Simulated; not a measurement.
This In5GaN6 structure is the end of a relaxation. The cell was found from a structure generator's guess, not taken from experiment.

These are results of an electronic-structure code, DFT PBE, scalar-relativistic, plane waves, PAW, not measurements. Cutoff 420 eV, Γ-centred mesh, Gaussian smearing, no spin polarisation.

```yaml
crystal:
  lattice:
    - [3.50325, 0.00000, 0.00000]
    - [0.00000, 3.50325, 0.00000]
    - [0.00000, 0.00000, 14.95822]
  atoms:
    - { symbol: In, position: [0.50000, 0.50000, 0.15465] }
    - { symbol: In, position: [0.00000, 0.00000, 0.32729] }
    - { symbol: In, position: [0.50000, 0.50000, 0.50000] }
    - { symbol: In, position: [0.00000, 0.00000, 0.67271] }
    - { symbol: In, position: [0.50000, 0.50000, 0.84535] }
    - { symbol: Ga, position: [0.00000, 0.00000, 0.00000] }
    - { symbol: N, position: [0.50000, 0.00000, 0.24096] }
    - { symbol: N, position: [0.00000, 0.50000, 0.41364] }
    - { symbol: N, position: [0.50000, 0.00000, 0.58636] }
    - { symbol: N, position: [0.00000, 0.50000, 0.75904] }
    - { symbol: N, position: [0.50000, 0.00000, 0.93205] }
    - { symbol: N, position: [0.00000, 0.50000, 0.06795] }
```

Energies over the elements count from the elements' standard structures at the same level (N₂ as a molecule), with no fitted energy shifts.

(1) What space group does it have?

(2) How far does it lie from the elements in energy?

(3) Is it a metal?

## Answers

(1) P-4m2 (No. 115), with In and Ga ordered on zinc blende sites. Conventional cell: a = 3.503 Å, c = 14.958 Å. In on a site of symmetry 2mm has 4 N at 2.18 Å; In on a second site of symmetry 2mm is surrounded by 4 N at 2.18 Å; Ga is surrounded by 4 N at 2.03 Å; N on its first site has 4 In at 2.18 Å; 3 more sites not described.

(2) +0.06 eV/atom. The separate elements lie lower, so it is unstable against them.

(3) There is no gap on the 10×10×4 mesh, but valence and conduction bands meet within 0.015 eV, so at this level it has a zero gap rather than a metal's Fermi surface.

The last run used a 10×10×4 mesh (in the run's order of axes) for its 12-atom cell and Gaussian smearing of 0.10 eV. The zero gap may come from the functional, which often closes small gaps. A structure relaxed within its symmetry needn't be a true minimum.

Wall times with 12 atoms in the input, where recorded: PBE single point (3 runs), 19 to 74 s each; PBE cell relaxation (2 runs), 1.8 to 9.2 min each. They ran on one thread of Intel Xeon at 2.5 GHz (Skylake/Cascade Lake). Launch command: `dft run input.yaml --threads 1 --pin off --max-ram 2560MiB --backend cpu --events-out ev --progress --plain --runs-dir out`. Each time covers all that its run computed. The hosts were shared, and the program was a development build.
